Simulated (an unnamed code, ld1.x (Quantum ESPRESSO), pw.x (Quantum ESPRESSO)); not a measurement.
**cerium (Ce): does the RRKJ potential hold in the solid?**

cerium (Ce), norm-conserving RRKJ (Kleinman–Bylander form), made with ld1.x (Quantum ESPRESSO) 7.5 (PBEsol, scalar-relativistic). Core [Xe], reference 4f1 5d1 6s1 6p0 (charge +1). Waves: 6p (bound, empty): rc 3.95 bohr; 5d (bound): rc 2.85 bohr; 4f (bound): rc 1.90 bohr; 6s (bound): rc 3.70 bohr. Local part: the s channel. Core correction: a·sin(br)/r model core, default radius (core density twice the valence density).

Atomic tests: cutoffs needed: 60 Ry and 80 Ry (the cutoffs (Ry, on a coarse ladder) from which the occupation-weighted sum of valence levels, in a spherical-Bessel basis at the reference potential, stays within 10 and 1 mRy of its value at 400 Ry); ghost test: no extra level below or beside the all-electron valence levels (p, d, f, s tested) (spherical-Bessel basis up to 400 Ry, 20 bohr box); largest excitation error: -583 meV (all-electron minus pseudo) for 4f2 5d1 6s0 6p0, out of 7 test configurations.

Crystal test: fcc Ce in pw.x 7.5, no spin, 12³ k-points, Fermi–Dirac smearing 0.01 Ry, cutoffs 100/400 Ry. The lattice is a test structure that the element need not adopt, and mesh and smearing are coarse. Spin polarisation and strong correlation are left out, which matters for this element.

pw.x input:

```
&control
  calculation='scf', prefix='x', pseudo_dir='./', outdir='./tmp', tstress=.true., disk_io='low'
/
&system
  ibrav=0, nat=1, ntyp=1, ecutwfc=100, ecutrho=400, nbnd=9,
  occupations='smearing', smearing='fd', degauss=0.01
/
&electrons
  conv_thr=1e-09, mixing_beta=0.4, electron_maxstep=70
/
ATOMIC_SPECIES
Ce 1.0 Ce.UPF
CELL_PARAMETERS angstrom
  0.00000000 2.30129102 2.30129102
  2.30129102 0.00000000 2.30129102
  2.30129102 2.30129102 0.00000000
ATOMIC_POSITIONS crystal
Ce 0.0000 0.0000 0.0000
K_POINTS automatic
12 12 12 0 0 0
```

```bash
pw.x < Ce.scf.in > Ce.scf.out
```

Problem. How does the run end?

Solution. It converges; the pressure is 14.49 GPa against 0.07 GPa from all-electron LAPW. The largest radius (3.95 bohr) exceeds half the bond length (3.08 bohr), so the spheres overlap, which is one possible source of error among others. This is a poor potential for the solid. The pseudo pressure rises with volume over part of the range, a mechanical instability. The log shows:

```
     kinetic-energy cutoff     =     100.0000  Ry
     charge density cutoff     =     400.0000  Ry
     scf convergence threshold =      1.0E-09
     Exchange-correlation= PBESOL
     number of k points=    72  Fermi-Dirac smearing, width (Ry)=  0.0100
     iteration #  1     ecut=   100.00 Ry     beta= 0.40
     total energy              =      -8.11156273 Ry
     estimated scf accuracy    <       0.42406253 Ry
     iteration #  2     ecut=   100.00 Ry     beta= 0.40
     total energy              =      -8.14019133 Ry
     estimated scf accuracy    <       0.01766568 Ry
     iteration #  3     ecut=   100.00 Ry     beta= 0.40
     total energy              =      -8.14495303 Ry
     estimated scf accuracy    <       0.01445352 Ry
     iteration #  4     ecut=   100.00 Ry     beta= 0.40
     total energy              =      -8.14629999 Ry
     estimated scf accuracy    <       0.06802070 Ry
     [... 33 iterations left out ...]
     iteration # 38     ecut=   100.00 Ry     beta= 0.40
     total energy              =      -8.15577322 Ry
     estimated scf accuracy    <       0.00000002 Ry
     iteration # 39     ecut=   100.00 Ry     beta= 0.40
     total energy              =      -8.15577413 Ry
     estimated scf accuracy    <          6.8E-09 Ry
     iteration # 40     ecut=   100.00 Ry     beta= 0.40
     total energy              =      -8.15577426 Ry
     estimated scf accuracy    <          1.7E-09 Ry
     iteration # 41     ecut=   100.00 Ry     beta= 0.40
     the Fermi energy is     8.8846 ev
!    total energy              =      -8.15577426 Ry
     estimated scf accuracy    <          3.7E-11 Ry
     smearing contrib. (-TS)   =      -0.00955182 Ry
     The total energy is F=E-TS. E is the sum of the following terms:
     one-electron contribution =       5.40121802 Ry
     hartree contribution      =       0.17985289 Ry
     xc contribution           =      -5.29305534 Ry
     ewald contribution        =      -8.43423801 Ry
     convergence has been achieved in  41 iterations
          total   stress  (Ry/bohr**3)                   (kbar)     P=      144.95
```

Timing: one of the runs behind this took 1.6 s of wall time on one thread (processor not recorded).
